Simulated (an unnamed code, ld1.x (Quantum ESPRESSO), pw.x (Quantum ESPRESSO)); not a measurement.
## Sr: does the PAW potential hold in the solid?

* Element: strontium
* Generator: ld1.x (Quantum ESPRESSO) 7.5
* Type: PAW
* Functional: PBE
* Relativity: scalar-relativistic
* Frozen core: [Ar] 3d10
* Valence charge: 10
* Reference configuration: 4s2 4p6 4d0 5s2 5p0
* Partial waves: 4s (bound): rcut 2.20, rcutus 2.50 bohr; 5s (bound): rcut 2.20, rcutus 2.50 bohr; 4p (bound): rcut 2.20, rcutus 3.05 bohr; 5p (bound, empty): rcut 2.20, rcutus 3.05 bohr; 4d (bound, empty): rcut 3.20, rcutus 3.85 bohr; 4d channel at 2 Ry: rcut 3.20, rcutus 3.85 bohr
* Local potential: all-electron potential smoothed inside 3.15 bohr (lloc = -1)
* Core correction: a·sin(br)/r model core inside 1.80 bohr
* Augmentation charge: BESSEL, radius 1.65 bohr

Crystal test: bcc Sr in pw.x 7.5, no spin, 10³ k-points, Fermi–Dirac smearing 0.01 Ry, cutoffs 40/320 Ry. The reference is all-electron LAPW (unnamed code) with the same functional, mesh and smearing; V0 and B0 come from Birch–Murnaghan fits to the pressures at five volumes. Errors are pseudo minus all-electron; Δ is the rms difference of the E(V) curves that follow from these fits, minima aligned, over ±6 % about the mean V0. Mesh and smearing are coarse, so the numbers serve the comparison and aren't converged zero-temperature values; the lattice is a test structure that the element need not adopt.

All-electron: a0 = 4.780 Å (V0 = 54.61 Å³/atom), B0 = 11.4 GPa.

Problem. How far does the potential miss the all-electron equation of state?

Solution. mean pressure error (GPa): -0.05; a0 (Å): 4.773; a0 error (%): -0.14; B0 error (%): +0.6; Δ (meV/atom): 0.6. Atomic configuration tests: test run stopped at test 4 of 7 (negative rho), 1 before it not solved.

```json
{"V (Å³/atom)": "51.857", "P all-electron (GPa)": "0.64", "P pseudo (GPa)": "0.59"}
{"V (Å³/atom)": "53.221", "P all-electron (GPa)": "0.31", "P pseudo (GPa)": "0.26"}
{"V (Å³/atom)": "54.586", "P all-electron (GPa)": "0.01", "P pseudo (GPa)": "-0.04"}
{"V (Å³/atom)": "55.951", "P all-electron (GPa)": "-0.27", "P pseudo (GPa)": "-0.31"}
{"V (Å³/atom)": "57.315", "P all-electron (GPa)": "-0.51", "P pseudo (GPa)": "-0.56"}
```

Problem. At the middle volume, how do free energy and pressure move when the wave cutoff is lowered (ecutrho held at 320 Ry)?

Solution.

| cutoff (Ry) | shift of F (meV/atom) | shift of P (GPa) |
| --- | --- | --- |
| 18 | +14.5 | -0.04 |
| 24 | +4.1 | -0.03 |
| 32 | +0.7 | -0.01 |

The run at the middle volume (47 k-points, 22 iterations) took about 36 s on one core of a shared host (Neoverse-V1, 32 threads, 247 GiB, load 46).
